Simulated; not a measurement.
# Phonon-limited resistivity of TiAl2 in the C11b ordering, part 2 of 6

Each step names its level of theory.

So far: The starting structure; Relaxing cell and atoms.

The structure was built from a prototype and need not be the compound's stable phase.

## Step 2: Relaxing cell and atoms (continued)

Level of this step: DFT PBE, scalar-relativistic, plane waves, PAW.

Valence density in the ac plane of the cell as run, not the conventional one, at fractional y = 0.335, with atoms of Al within 0.2 Å of it. It is the smooth field of the valence electrons, not physical close to the nuclei.

Values in e/Å³, 24 rows by 15 columns, each cell a mean:
```
0.52 0.49 0.38 0.27 0.20 0.17 0.17 0.16 0.16 0.16 0.17 0.18 0.22 0.31 0.43
0.43 0.44 0.37 0.28 0.22 0.19 0.18 0.18 0.18 0.18 0.18 0.19 0.21 0.27 0.35
0.31 0.32 0.30 0.25 0.22 0.20 0.20 0.20 0.20 0.20 0.20 0.20 0.21 0.23 0.27
0.22 0.22 0.22 0.21 0.21 0.21 0.22 0.22 0.23 0.23 0.23 0.22 0.21 0.21 0.21
0.18 0.18 0.18 0.18 0.19 0.20 0.22 0.23 0.24 0.24 0.24 0.23 0.22 0.21 0.19
0.17 0.16 0.16 0.17 0.18 0.19 0.21 0.23 0.24 0.24 0.24 0.23 0.22 0.21 0.19
0.17 0.16 0.15 0.15 0.16 0.18 0.20 0.22 0.23 0.23 0.23 0.23 0.22 0.21 0.19
0.17 0.15 0.15 0.15 0.15 0.17 0.18 0.20 0.21 0.22 0.22 0.22 0.21 0.20 0.18
0.17 0.15 0.15 0.15 0.15 0.16 0.17 0.19 0.20 0.21 0.21 0.21 0.21 0.20 0.18
0.17 0.16 0.16 0.15 0.16 0.16 0.17 0.18 0.19 0.20 0.20 0.20 0.20 0.19 0.18
0.18 0.18 0.17 0.17 0.17 0.17 0.18 0.18 0.18 0.19 0.19 0.19 0.19 0.18 0.18
0.19 0.19 0.19 0.19 0.19 0.19 0.19 0.19 0.19 0.18 0.18 0.18 0.18 0.18 0.19
0.20 0.20 0.19 0.18 0.17 0.18 0.19 0.20 0.20 0.19 0.18 0.18 0.18 0.18 0.19
0.20 0.19 0.16 0.13 0.11 0.11 0.14 0.17 0.20 0.20 0.20 0.19 0.19 0.19 0.20
0.21 0.18 0.13 0.09 0.07 0.07 0.08 0.11 0.16 0.20 0.21 0.20 0.20 0.20 0.21
0.22 0.19 0.13 0.08 0.07 0.07 0.07 0.08 0.13 0.19 0.22 0.22 0.21 0.21 0.22
0.23 0.22 0.16 0.10 0.07 0.07 0.07 0.08 0.13 0.19 0.23 0.23 0.22 0.21 0.22
0.23 0.24 0.22 0.18 0.13 0.11 0.10 0.12 0.17 0.22 0.24 0.23 0.22 0.22 0.22
0.22 0.23 0.24 0.23 0.21 0.19 0.19 0.20 0.22 0.24 0.24 0.23 0.22 0.21 0.21
0.21 0.22 0.23 0.24 0.24 0.24 0.23 0.24 0.24 0.24 0.23 0.22 0.22 0.21 0.21
0.22 0.21 0.21 0.21 0.21 0.22 0.22 0.22 0.22 0.21 0.21 0.21 0.21 0.22 0.22
0.25 0.23 0.21 0.19 0.18 0.18 0.18 0.18 0.18 0.18 0.19 0.19 0.21 0.24 0.25
0.34 0.30 0.24 0.19 0.17 0.17 0.16 0.16 0.16 0.16 0.17 0.18 0.22 0.28 0.33
0.45 0.40 0.30 0.22 0.18 0.16 0.16 0.16 0.16 0.16 0.16 0.18 0.23 0.31 0.41
```
Columns run along a (2.9 Å), rows up along c (6.2 Å). Atoms in or near the plane, at fractional coordinates: Al at (0.34, 0.33).

Electrostatic potential energy in the ac plane of the cell as run, not the conventional one, at fractional y = 0.335, with atoms of Al within 0.2 Å of it. With pseudopotentials it is smooth inside the atoms' cores, unlike the true potential.

Ten even steps from '_' (-8 eV) to '@' (12 eV), each cell a mean:
```
::--==**##%%@@@@@@@@@@%%##++--
----==**##%%@@@@@@@@@@%%##**==
++++++**##%%%%@@@@@@%%%%%%##**
##########%%%%%%%%%%%%%%%%%%##
%%%%%%%%%%%%####******####%%%%
@@@@@@@@%%%%##**++====++**##%%
@@@@@@@@@@%%##**====--==++##%%
@@@@@@@@@@@@%%##++======++##%%
@@@@@@@@@@@@%%%%##**++****##%%
@@@@@@@@@@@@@@%%%%########%%%%
%%%%%%%%%%%%%%%%%%%%%%%%%%%%%%
%%##**++++++**##%%%%@@@@@@@@%%
**==::......::==**%%@@@@@@@@%%
++..____________::**%%@@@@%%##
==____::++++--____::**%%%%%%##
==____--**##**--____==##%%%%##
++..__::++****==____--##%%%%%%
##++..__..::::..__..==##%%@@@@
%%##++--..______..--**%%@@@@@@
@@%%%%##++======++**##%%@@@@@@
@@%%%%%%%%%%%%%%%%%%%%%%@@@@@@
##%%%%%%@@@@@@@@@@@@@@%%%%%%##
****##%%%%@@@@@@@@@@@@%%##****
====++##%%@@@@@@@@@@@@%%##++==
```
Columns run along a (2.9 Å; values clipped at the 3rd and 97th percentile), rows up along c (6.2 Å). Atoms in or near the plane, at fractional coordinates: Al at (0.34, 0.33).

The largest force is now 1.2e-4 eV/Å and the largest stress component 0.0097 GPa.

## Step 3: Relaxing tightly for phonons

Phonons are second derivatives about the minimum, so the remaining forces must be small: the thresholds are tightened.

input.yaml

```yaml
crystal:
  lattice:
    - [2.9017140341, 0.0, -1.4941e-06]
    - [0.0, 2.9017140341, -1.4941e-06]
    - [1.4508600029, 1.4508600029, 5.7987679863]
  atoms:
    - { symbol: Ti, position: [0.0, 0.0, 0.0] }
    - { symbol: Al, position: [0.6648391238, 0.6648391238, 0.6703217524] }
    - { symbol: Al, position: [0.3351608762, 0.3351608762, 0.3296782476] }
kpoints:
  mp_grid: { grid: [10, 10, 10] }
hamiltonian:
  xc: pbe
scf:
  occupations: { method: methfessel_paxton, width: 0.2 }
output:
  forces: true
  stress: true
  eigenvalues: true
relax:
  adjacent_minimum: "off"
  f_tol: 0.001
  max_steps: 60
  cell: { stress_tol: 0.01 }
```

The run is started by

```bash
> dft run input.yaml --threads 4 --pin off --max-ram 8192MiB --backend cpu --events-out ev --progress --plain --runs-dir out
```

Numbers of over 12 decimals in the logs are rounded to 6 here.

The log of the run:

```text
[the first part of the log is left out]
  E_vxc        = -180.714822  (∫ρ·V_xc dr)
  E_paw        = -1982.854696  (= ΣΔE_a)
  E_vpaw       = -178.938644  (= ΣTr[D̂ρ^β])
  E_aug_tail   = 0.000115  (compensation charges beyond the density's cutoff)
  E_ewald      = -1022.918533
  E_smearing   = 0.002853  (= −TS)
  E_closure    = -0.000000  (closes the sum)
  Σ components = -3575.401421   (vs F -3575.401421, Δ=0.00e0)
--- Forces (eV/Å), atoms counted from 1 ---
  atom   1  Ti     0.00000000     0.00000000     0.00000000
[...]
P = ⅓ Tr σ = -0.0003 GPa (-0.003 kbar)
--- Band table (eV; the first three rows and the last of 102) ---
[...]
--- Relaxed structure (6 steps of the walk, 5 accepted, 1 SCFs on fresh bases) ---
[...]
cell:  # Å, volume = 48.8340 Å³
    - [2.898169, -3.841945950861216e-13, -1.49228698041931e-6]
    - [-3.841945950860161e-13, 2.898169, -1.4922869804191052e-6]
    - [1.449088, 1.449088, 5.813991]
  atoms:
    - { symbol: Ti, position: [0, 0, 0] }
    - { symbol: Al, position: [0.664723, 0.664723, 0.670554] }
    - { symbol: Al, position: [0.335277, 0.335277, 0.329446] }
```

The job ended after 7.3 s (4 threads of Arm Neoverse V1, shared host; peak memory 0.4 GiB).

Relaxation path:

| step | energy less that of the first step (eV) | largest force component (eV/Å) | pressure (GPa) | volume (Å³) |
| --- | --- | --- | --- | --- |
| 1 | 0.0000 | 0.0059 | -0.01 | 48.83 |
| 2 | 0.0000 | 0.0004 | 0.02 | 48.82 |
| 3 | 0.0000 | 0.0028 | 0.03 | 48.82 |
| 4 | 0.0000 | 0.0007 | -0.02 | 48.84 |
| 5 | 0.0000 | 0.0030 | 0.03 | 48.82 |
| 6 | 0.0000 | 0.0000 | 0.00 | 48.83 |
| 7 | 0.0000 | 0.0000 | 0.00 | 48.83 |

The log counts 1 steps on a newly chosen plane-wave basis, not all of them marked here; energy and pressure can jump at such steps. Relaxation step 5 was tried and not accepted.

| conventional cell, symmetrised | before | after | change |
| --- | --- | --- | --- |
| a (Å) | 2.902 | 2.898 | -0.1 % |
| b (Å) | 2.902 | 2.898 | -0.1 % |
| c (Å) | 11.598 | 11.628 | +0.3 % |
| volume (Å³/atom) | 16.28 | 16.28 | +0.0 % |

The relaxed structure:

```xyz
3
Lattice="2.8982 0.0000 0.0000 0.0000 2.8982 0.0000 1.4491 1.4491 5.8140" Properties=species:S:1:pos:R:3 pbc="T T T"
Ti    0.0000    0.0000    0.0000
Al    2.8982    2.8982    3.8986
Al    1.4491    1.4491    1.9154
```

This step gave:

- pressure: -2.66e-4 GPa

The largest force is now 4.4e-5 eV/Å and the largest stress component 0.0029 GPa, small enough for phonons.

## Step 4: Lattice stability: q 2×2×2, k 6×6×6

Couplings are defined for a stable lattice alone, so phonons come first.

input.yaml

```yaml
crystal:
  lattice:
    - [2.8981692971, 0.0, -1.4923e-06]
    - [0.0, 2.8981692971, -1.4923e-06]
    - [1.4490876422, 1.4490876422, 5.81399131]
  atoms:
    - { symbol: Ti, position: [0.0, 0.0, 0.0] }
    - { symbol: Al, position: [0.6647232146, 0.6647232146, 0.6705535707] }
    - { symbol: Al, position: [0.3352767854, 0.3352767854, 0.3294464293] }
kpoints:
  mp_grid: { grid: [6, 6, 6] }
hamiltonian:
  xc: pbe
scf:
  occupations: { method: methfessel_paxton, width: 0.2 }
output:
  eigenvalues: true
phonons:
  method: dfpt
  qmesh: [2, 2, 2]
  temperatures: { t_max: 1000, t_step: 50 }
  qpath:
    path:
      - [[0.0, 0.0, 0.0], [0.5, 0.5, 0.5], [0.5, 0.5, 0.75], [0.5, 0.0, 0.5], [0.0, 0.0, 0.0], [0.0, 0.0, 0.5], [0.46893949, 0.0, 0.73446975]]
      - [[0.53106051, 0.0, 0.26553025], [0.0, 0.0, 0.0]]
      - [[0.5, 0.5, 0.5], [0.53106051, 0.46893949, 0.5]]
      - [[0.46893949, 0.46893949, 0.96893949], [0.0, 0.0, 0.5]]
    npoints: 10
```

The log of the run:

```text
Warning: phonons: the dynamical matrix that this run interpolates holds no multipole term above the dipole-dipole one, and a site of this crystal is no centre of inversion, so its interpolated transverse optical and acoustic branches and sound speeds can stay off near Gamma, and the density of states and the thermodynamics with them. What a run solves at a wave vector of phonons.qpoints, Gamma apart, where the deck admits one, is free of this, and under fd what a larger phonons.supercell samples
Warning: crystal.symmetry: narrowed to the stabiliser of the run's FFT grids — unitary ops 16 → 4. A phonons.method: dfpt run fills in the rows of the dynamical matrix that it does not solve by its symmetry operations, which is exact only for operations that map its FFT grids onto themselves: filled in by any other, the frequencies could depend on the order in which like atoms are typed, or, by more than the grids' own error, on where the crystal sits among the grids' points. Excluded: 12 operations. The run can therefore solve more perturbations, solve them on more k-points, or both, and cost more. [rest of the remark cut]
[...]
Crystal: 3 atoms, lattice volume = 48.834 Å³
Basis set: ecut = 420 eV, 943 PW (Γ), exchange–correlation on 40×40×90 points (8 copies of the dense FFT grid, shifted against one another)
Bands: 13, of which v1, the nominal top of the filled ones, is band 9 counted from 1 (8 counted from 0)
Symmetry: 16 space group operations
k-points: 68 of 216 (irreducible under 4 space group operations)
[...]
SCF iter   1: F=—  HF=-3575.438803 eV  |F-HF|=—  |Δ(HF+E_count)|=         —  Δρ=5.24e-3  dr2=1.01e-2  ethr=1.77e-3  ⟨swp⟩=5.1  Hψ=4850  notcnv=0
[...]
SCF iter   8: F=-3575.435074 eV  HF=-3575.435074 eV  |F-HF|=1.36e-12  |Δ(HF+E_count)|=  1.82e-11  S|Δr|=    0.00e0  Δρ=7.71e-8  dr2=3.00e-12  ethr=1.00e-12  ⟨swp⟩=3.6  Hψ=3607  notcnv=0
SCF 1 converged in 8 iterations: F = -3575.435074 eV  dr2 = 3.00e-12
[...]
Symmetry: 4 space group operations
k-points: 68 of 216
[...]
SCF iter   3: F=-3575.435074 eV  HF=-3575.435074 eV  |F-HF|=2.27e-12  |Δ(HF+E_count)|=    0.00e0  S|Δr|=    0.00e0  Δρ=6.20e-8  dr2=3.65e-12  ethr=1.00e-12  ⟨swp⟩=1.0  Hψ=2040  notcnv=0
SCF 2 converged in 3 iterations: F = -3575.435074 eV  dr2 = 3.65e-12
phonons: the bands overlap, so this run is a metal and interpolates without the dipole-dipole term. If the crystal is really an insulator or semiconductor, its LO-TO splitting is missing
NSCF: frozen V_eff on 30 k-points
[...]
DFPT response loops at q = (0, 0, 0) (fractional): preconditioner auto → Kerker (q_TF=auto, 2.310 Å⁻¹) (partly filled bands, converged f_vac=0.000); β = 1.00, the filter's whole step (`scf.mixing.beta` (0.50) is not read by the response loops under this deck's `scf.mixing.preconditioner`; to damp them name `kerker` or `kerker_dos`, under which they read `scf.mixing.beta`, and type it under 1.00, their step now; both keys bind the ground state too); Broyden in place of MSR1
[...]
SCF converged after 8 iterations
Stability not checked: this state was not tested for a lower state beside it, because cold or Methfessel-Paxton smearing, or corrected tetrahedra, fill the levels in a way that the test cannot read (fill_not_monotonic; see scf.lower_state_search)
Free energy (F): -3575.435074 eV
[...]
Internal energy: -3575.444182 eV  (E = F + TS)
E sigma→0 (E₀):  -3575.437351 eV
Entropy (-TS):   0.009109 eV (3.036 meV/atom)
Fermi energy:    10.166688 eV
[...]
--- Band table (eV; the first three rows and the last of 68) ---
  k-point 0: bands = [... 5 lower, 4.4735, 5.3625, 9.3022, 10.5284, 11.6622, 11.6622, 13.1007, 16.1158]
  k-point 1: bands = [... 5 lower, 3.6568, 6.3214, 9.2961, 10.3986, 11.6786, 11.6786, 13.1008, 16.2307]
  k-point 2: bands = [... 5 lower, 2.7779, 7.6135, 9.2840, 9.9751, 11.7123, 11.7123, 13.1011, 15.3288]
  k-point 67: bands = [... 5 lower, 7.2820, 8.0041, 8.4968, 9.2845, 9.6454, 10.6127, 11.2709, 12.3820]
--- Phonons (Γ-DFPT): 4 representative perturbations + reference (Σ response iterations 12) ---
  ASR residual: 4.177e-5 → 0.000e0 eV/Å²; symmetrization residual: 5.721e-6 eV/Å²
  The last average, over the group as it would stand without the narrowing to the FFT grids, took up to 1.036e-6 eV/Å² of the zone centre's force constants
  ASR residual per site (eV/Å²): 4.18e-5 2.14e-5 2.14e-5
  Γ frequencies (cm⁻¹): 0.00 0.00 0.00 213.20 213.20 236.12 236.12 264.83 297.52
--- Phonons (arbitrary-q DFPT): 6 irreducible q on the 2×2×2 mesh ---
  q = [0.0000, 0.0000, 0.0000] (star 1, of the zone-centre solve; hermiticity 1.75e-6, symmetrization 9.03e-13, taken by the last average 2.12e-7): -0.00 -0.00 0.00 213.20 213.20 236.12 236.12 264.83 297.52
  q = [0.0000, 0.0000, -0.5000] (star 1, 4 solved perturbations in 360 linear systems a pass and spin channel, the states on 112 of 216 k-point pairs; hermiticity 1.83e-6, symmetrization 1.29e-12, taken by the last average 3.15e-7): 98.15 98.15 109.32 165.80 165.80 214.09 262.39 262.39 314.46
  q = [0.0000, -0.5000, 0.0000] (star 2, 6 solved perturbations on 112 of 216 k-point pairs; hermiticity 1.39e-5, symmetrization 7.06e-6, taken by the last average 2.08e-7): 131.33 152.91 191.20 203.63 207.18 222.93 286.68 311.60 335.91
[...]
sum rule: each row above includes the acoustic sum rule's correction from the zone centre's row sums; it moved no ω² by more than (0.49 cm⁻¹)²
  mesh force constants: q→R imaginary residual 1.79e-17; ASR residual 4.177e-5 → 0.000e0 eV/Å²; symmetrization residual 2.665e-15 eV/Å²
  interpolated dispersion: 94 rows × 9 modes
  density of states and harmonic sums: on the 22×22×12 q-mesh, interpolated from the force constants of a 2×2×2 supercell (no non-analytic term)
  largest difference from the sums on the solved wave vectors: F 6.61e-2 eV, S 9.84e-5 and C_V 3.23e-5 eV/K
  zero-point energy: 0.125320 eV/cell   skipped modes (ω ≤ 0): 3   left out of the sums: 5.74e-5 of the cell's modes: C_V's classical limit lies that fraction below 3 k_B per atom; for a crystal, a wire or a layer, F and S can be off by more, and a phonons.interpolated_qmesh denser along its periods is the remedy for the sampling
```

It took 40 s on 4 threads; peak memory 0.54 GiB; 2.6 min of CPU time.

Numbers from this step:

```yaml
zero_point_energy: 0.1253 eV/cell
share_of_imaginary_modes_in_the_plain_interpolation_between_solved_wavevectors: 0
highest_frequency_solved_or_plainly_interpolated: 336 cm⁻¹
debye_temperature_second_moment: 434 K
```

Solved on the 2×2×2 mesh alone; all other wavevectors are interpolated. The phonon branches at the labelled points (cm⁻¹):

| point | branch 1 | branch 2 | branch 3 | branch 4 | branch 5 | branch 6 | branch 7 | branch 8 | branch 9 |
| --- | --- | --- | --- | --- | --- | --- | --- | --- | --- |
| Γ | 0 | 0 | 0 | 213 | 213 | 236 | 236 | 265 | 298 |
| halfway | 136 | 164 | 185 | 200 | 228 | 258 | 261 | 302 | 304 |
| X | 193 | 216 | 221 | 253 | 259 | 273 | 276 | 286 | 316 |
| halfway | 195 | 208 | 232 | 251 | 262 | 263 | 275 | 295 | 314 |
| P | 200 | 200 | 247 | 247 | 250 | 264 | 274 | 306 | 306 |
| halfway | 174 | 184 | 191 | 225 | 246 | 249 | 292 | 304 | 314 |
| N | 131 | 153 | 191 | 204 | 207 | 223 | 287 | 312 | 336 |
| halfway | 92 | 124 | 160 | 200 | 208 | 230 | 231 | 306 | 315 |
| Γ | 0 | 0 | 0 | 213 | 213 | 236 | 236 | 265 | 298 |
| halfway | 63 | 63 | 75 | 189 | 189 | 239 | 253 | 253 | 308 |
| M | 98 | 98 | 109 | 166 | 166 | 214 | 262 | 262 | 314 |
| halfway | 80 | 116 | 126 | 180 | 242 | 255 | 258 | 280 | 305 |
| S | 139 | 156 | 158 | 203 | 206 | 258 | 273 | 315 | 332 |
| jump to S0 | 139 | 156 | 158 | 203 | 206 | 258 | 273 | 315 | 332 |
| halfway | 91 | 143 | 173 | 195 | 214 | 217 | 224 | 314 | 316 |
| Γ | 0 | 0 | 0 | 213 | 213 | 236 | 236 | 265 | 298 |
| jump to X | 193 | 216 | 221 | 253 | 259 | 273 | 276 | 286 | 316 |
| halfway | 193 | 216 | 221 | 252 | 257 | 274 | 276 | 287 | 316 |
| R | 194 | 216 | 221 | 249 | 254 | 276 | 277 | 289 | 316 |
| jump to G | 194 | 216 | 221 | 249 | 254 | 276 | 277 | 289 | 316 |
| halfway | 124 | 144 | 164 | 204 | 234 | 271 | 276 | 289 | 300 |
| M | 98 | 98 | 109 | 166 | 166 | 214 | 262 | 262 | 314 |

The phonon branches as a text plot (rows in cm⁻¹; labels by their first letter):

```
    329 |                 *****               ****
    315 |         ***    *********    *****  ***  **   ***    ***
    301 |******* *  ******      ******     ***     **** ******
    287 |  **   ****   *******              *       *  *******
    273 | *    ********           **      *****      * **   * **
    259 |*   *** ********     *     * **** *  **      **     ****
    245 |  ***  *   **** *           *    **   **      *     **
    231 |**** **    *   ****  ******* *     *   ******* *  ** **
    217 |****     **  *  *******  ***  ***   *   ***********    *
    203 | *  **  *  ****    *******           ***  **   **  *  *
    189 |  **********  *******   *   **  *  **   **    *  *  **
    175 |    * **        **   *         ****   ** *        *   **
    161 |     **         * *   **      **     * **         **
    147 |    *            * **   *          ** *  **       ***
    133 |   * *            *****           **** *             *
    119 |   **                  *         ** *   * **       ** *
    105 |                      * *     **** *                 ***
     91 |  **                   *     ** *        * *        *  *
     77 |  *                     **   *   **       *          **
     63 |  *                         *
     49 | *                       *  *              *
     35 | *                       **                 *
     21 |                          **                *
      7 |*                          *                 *
         Γ         X P      N       Γ  M     S|S     ΓR|G       M
```

Lowest modes at the softest wavevector of the mesh. Modes at q = (0.000, 0.000, 0.500), with each element's share of the kinetic energy:

| mode | frequency (cm⁻¹) | Ti % | Al % |
| --- | --- | --- | --- |
| 1 | 98.1 | 62 | 38 |
| 2 | 98.1 | 62 | 38 |
| 3 | 109.3 | 88 | 12 |
| 4 | 165.8 | 0 | 100 |
| 5 | 165.8 | 0 | 100 |
| 6 | 214.1 | 0 | 100 |

Displacements in mode 2 (98.1 cm⁻¹), the largest set to 1, in the home cell:
```
Ti1  1.00  0.43  0.00
Al2 -0.74 -0.32  0.00
Al3  0.74  0.32  0.00
```

Displacements in mode 3 (109.3 cm⁻¹), the largest set to 1, in the home cell:
```
Ti1  0.00  0.00  1.00
Al2  0.00  0.00 -0.35
Al3  0.00  0.00  0.35
```

Among the solved wavevectors the lowest mode, translations apart, is 98.1 cm⁻¹, so these are real on this k mesh.

[end of part 2 of 6]

[Logs are printed without paths, hosts, clocks, repeated set-up lines and the standing remarks that a program may print on its own settings, such as how far it seeks lower states.]

[Hosts, paths, dates, database ids (printed as entryN), source tags and the programs' standing remarks are cut or masked in the printed files.]
